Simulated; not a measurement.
Theory: DFT PBE, scalar-relativistic, plane waves, PAW. Settings: cutoff 420 eV, Γ-centred meshes spaced at most about 0.3 Å⁻¹, and about 0.25 Å⁻¹ or finer for metals (2π included), Gaussian smearing. No spin polarisation.

Each guess is relaxed in cell and atoms at zero pressure, on a coarse mesh first where it starts far from rest and then on a converged one. The steps can't lower the symmetry of the start, but it can rise. Energies are static (0 K, no zero-point motion).

Two unrelaxed guesses for SiCl5:

A.

Space group P-6m2 (No. 187). a = 6.116 Å, b = 6.116 Å, c = 5.090 Å, α = 90.00°, β = 90.00°, γ = 120.00°
```json
{"atom": "Si", "site": "1a", "symmetry": "-6m2", "x": "0.0000", "y": "0.0000", "z": "0.0000"}
{"atom": "Cl", "site": "3k", "symmetry": "mm2", "x": "0.5228", "y": "0.4772", "z": "0.5000"}
{"atom": "Cl", "site": "1e", "symmetry": "-6m2", "x": "0.6667", "y": "0.3333", "z": "0.0000"}
{"atom": "Cl", "site": "1b", "symmetry": "-6m2", "x": "0.0000", "y": "0.0000", "z": "0.5000"}
```

B.

Space group P6/mmm (No. 191). a = 6.264 Å, b = 6.264 Å, c = 5.025 Å, α = 90.00°, β = 90.00°, γ = 120.00°
| atom | site | symmetry | x | y | z |
| --- | --- | --- | --- | --- | --- |
| Si | 1a | 6/mmm | 0.0000 | 0.0000 | 0.0000 |
| Cl | 2c | -6m2 | 0.3333 | 0.6667 | 0.0000 |
| Cl | 3g | mmm | 0.5000 | 0.0000 | 0.5000 |

Task: Which guess leads to the lower structure, and by how much?

Result: B ends lower, by 256 meV/atom. A: P-6m2 at 27.5 Å³/atom → P-6m2 at 28.2 Å³/atom; B: P6/mmm at 28.5 Å³/atom → P6/mmm at 32.6 Å³/atom. Counting Cl atoms around Si (those within 1.25 times the shortest such distance or 1.15 times the sum of covalent radii, 1.27 where that leaves under three; the shortest distance is added where it exceeds 1.18 times the sum of covalent radii), the end of A has Si 2 and the end of B has Si 6 from 2.9 Å. End of A. Conventional cell: a = 6.427 Å, c = 4.731 Å. Si has 2 Cl at 2.37 Å and 3 Cl at 3.71 Å; around Cl on a site of symmetry mm2 lie 2 Cl at 2.63 Å and 4 Cl at 3.22–3.23 Å; Cl on a site of symmetry -6m2 has 6 Cl at 3.22 Å and 3 Si at 3.71 Å (long against the sum of covalent radii); 1 more site not described. End of B. Conventional cell: a = 5.054 Å, c = 8.847 Å. Si is surrounded by 6 Cl at 2.92 Å; around Cl on a site of symmetry -6m2 lie 3 Cl at 2.92 Å and 3 Si at 2.92 Å; Cl on a site of symmetry mmm has 4 Cl at 2.53 Å.

Ends held by symmetry can be saddle points. Neither end is the lowest form computed: that has space group P-3m1 (No. 164) and lies 1.35 eV/atom below the better end. Even the lowest of the cells shown lies +0.26 eV/atom against the elements. Weakly bound directions are ill-defined at this level, which has no dispersion term (P6/mmm, P-6m2), and this can change margins and order among such cells. In P6/mmm, P-6m2 an odd number of electrons in the primitive cell allows no gap without spin; a larger cell or a magnetic state could open one. A magnetic state wasn't ruled out in cells without spin, among them P6/mmm, P-6m2.

Some structure types and database cells were kept out of the candidates from the start, so a known form may be missing.
